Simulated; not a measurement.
## Mixing energy, order and entropy in AgIr

These are results of DFT PBEsol, scalar-relativistic, plane waves, PAW, not measurements.

Plane waves to 420 eV, a k mesh through Γ of 6×6×6 on the computed 16-atom cell and Gaussian smearing (0.10 eV); no spin polarisation.

Cells of 16 atoms on a fcc lattice, 8 Ir, 8 Ag, each occupation relaxed without symmetry on a coarser mesh and computed once more. α is the first-shell Warren–Cowley parameter of unlike pairs (negative: unlike neighbours in excess, 0: random). ΔH counts from the elements in their standard crystals. 1 further cell, whose relaxation didn't end, left large forces or left the lattice, is left out.

| cell | α | ΔH (meV/atom) | V (Å³/atom) | rms shift from sites (Å) |
| --- | --- | --- | --- | --- |
| 1 | 0.00 | 345 | 15.22 | 0.09 |
| 2 | 0.00 | 363 | 15.30 | 0.09 |

Q: Weigh the mixing energy against the ideal entropy.

A: Ideal mixing gives S = −k_B Σ x ln x = 0.693 k_B per atom (5.8 J/(mol K)), worth 60 meV/atom at 1000 K. The cell nearest to random, 1, has ΔH = 345 meV/atom. Against the pure elements it breaks even at T = ΔH/S = 5770 K, beyond the melting of most metals, so a solid solution isn't expected. ΔH includes the cost of putting the elements on this lattice where they prefer another, and what the coarser relaxation leaves, which can only raise it; vibrational entropy is left out. An error of 8 meV/atom in ΔH, as mesh and relaxation can leave, moves such a temperature by 130 K, and the spread of these cells, 18 meV/atom, by 300 K.

The final mesh leaves forces up to 0.05 eV/Å and stresses up to 0.3 GPa.

Spin–orbit coupling is left out, which can shift energies with elements as heavy as these.

Cost: 5 runs of about 18 core-minutes in all (earlier runs that led there not counted), on Intel Xeon Platinum 8488C (Sapphire Rapids) (shared hosts).